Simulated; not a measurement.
Theory: DFT PBE, scalar-relativistic, plane waves, PAW. Settings: cutoff 420 eV, Γ-centred meshes spaced at most about 0.3 Å⁻¹, and about 0.25 Å⁻¹ or finer for metals (2π included), Gaussian smearing. No spin polarisation.

All energies are static (0 K, no zero-point motion).

Compare these two cells of Na2In2Sn3, each relaxed at this level.

A.

```
CELL_PARAMETERS angstrom
4.54836 0.00000 0.00000
0.00000 4.54836 0.00000
0.00000 0.00000 9.98102
ATOMIC_POSITIONS crystal
Na 0.00000 0.00000 0.50000
Na 0.00000 0.00000 0.00000
In 0.00000 0.50000 0.25381
In 0.50000 0.00000 0.74619
Sn 0.00000 0.50000 0.75906
Sn 0.50000 0.00000 0.24094
Sn 0.50000 0.50000 0.00000
```

B.

```
CELL_PARAMETERS angstrom
6.26639 0.00000 0.00000
-3.13320 5.42685 0.00000
0.00000 0.00000 6.09137
ATOMIC_POSITIONS crystal
Na 0.00000 0.00000 0.50000
Na 0.00000 0.00000 0.00000
In 0.33333 0.66667 0.50000
In 0.66667 0.33333 0.50000
Sn 0.50000 0.00000 0.00000
Sn 0.00000 0.50000 0.00000
Sn 0.50000 0.50000 0.00000
```

Problem. Which is lower in energy, and by how much?

Solution. A is lower, by 77 meV/atom. A has space group P-4m2 (No. 115), 29.5 Å³/atom and no gap on its mesh; B has space group P6/mmm (No. 191), 29.6 Å³/atom and no gap. Counting all near atoms (those within 1.25 times the shortest distance at each site; a plus sign parts nearer from farther groups; a slash parts the counts of unlike sites), A has Na 8/12, In 10, Sn 10/12 and B has Na 2+6/8, In 12, Sn 6+4. In A, Na on its first site has 4 In at 3.35 Å and 4 Sn at 3.44 Å; In is surrounded by 6 Sn at 3.22–3.40 Å and 4 Na at 3.35–3.40 Å; around Sn on a site of symmetry 2mm lie 4 In at 3.22 Å, 2 Sn at 3.31 Å and 4 Na at 3.31–3.44 Å; 2 more sites not described. In B, around Na on its first site lie 2 Na at 3.05 Å and 6 In at 3.62 Å; In has 6 Sn at 3.54 Å, 3 In at 3.62 Å and 3 Na at 3.62 Å; around Sn lie 4 Sn at 3.13 Å, 2 Na at 3.13 Å and 4 In at 3.54 Å; 1 more site not described. Both come from invented guesses.

Cells relaxed within their symmetry can be saddle points.
